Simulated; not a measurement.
Al3Si2N3: start and end of a relaxation

This trial cell of Al3Si2N3 was written down by chemical analogy (Pmm2, No. 25). Its size is a guess.

start.xyz

```xyz
8
Lattice="3.3200 0.0000 0.0000 0.0000 6.6300 0.0000 0.0000 0.0000 4.6900" Properties=species:S:1:pos:R:3 pbc="T T T"
Al    1.6600    4.9725    2.3450
Al    1.6600    1.6575    2.3450
Al    0.0000    3.3150    0.0000
Si    1.6600    0.0000    3.5175
Si    0.0000    0.0000    0.0000
N     1.6600    3.3150    3.5175
N     0.0000    4.9725    1.1725
N     0.0000    1.6575    1.1725
```

The calculation used DFT PBE, scalar-relativistic, plane waves, PAW. Cutoff 420 eV, Gaussian smearing, Γ-centred meshes. Cell and atoms relax first on a coarse mesh, the cell is then made exact in the group found at 0.06 to 0.08 Å, and last on a converged mesh; the steps can't lower the symmetry of their start. No spin polarisation.

end.xyz

```xyz
8
Lattice="3.1073 0.0000 0.0000 0.0000 6.8686 0.0000 0.0000 0.0000 4.7016" Properties=species:S:1:pos:R:3 pbc="T T T"
Al    1.5537    4.8887    2.2272
Al    1.5537    1.9799    2.2272
Al    0.0000    3.4343    4.5598
Si    1.5537    0.0000    3.5302
Si    0.0000    0.0000    0.5975
N     1.5537    3.4343    3.4468
N     0.0000    4.9623    1.1089
N     0.0000    1.9064    1.1089
```

The symmetry stays Pmm2 (No. 25). The volume per atom shrinks by 2.8 %, from 12.9 to 12.5 Å³. The shortest distance goes from 2.03 Å (Al–N, Al–Si and Si–N) to 1.90 Å (Al–N). The end is written in a standard setting, so origin, axes and order of atoms can differ from the start's.

| Quantity | Value |
| --- | --- |
| Volume per atom | 12.54 Å³ |
| Density | 2.96 g/cm³ |
| Formation energy | −0.63 eV/atom |
| Gap on the 10×6×8 mesh of the 8-atom cell | 0 eV (a metal) |

Energies over the elements count from the elements' standard structures at the same level (N₂ as a molecule), with no fitted energy shifts.

The last run used Gaussian smearing of 0.10 eV. Symmetry constrained the relaxation, so the result can be a saddle point. Another cell of the same search, in P3m1, lies 114 meV/atom lower, so this cell isn't the stable form at this level.

Wall-clock times with 8 atoms in the input, where recorded: PBE single point (2 runs), 11 s each; PBE cell relaxation (3 runs), 15 s to 1.9 min each. They ran on one thread of AMD EPYC 9R45 (Zen 5). Launch command: `dft run input.yaml --threads 1 --pin off --max-ram 2560MiB --backend cpu --events-out ev --progress --plain --runs-dir out`. This isn't a like-for-like benchmark. The hosts were shared with other jobs. The program was a development build.
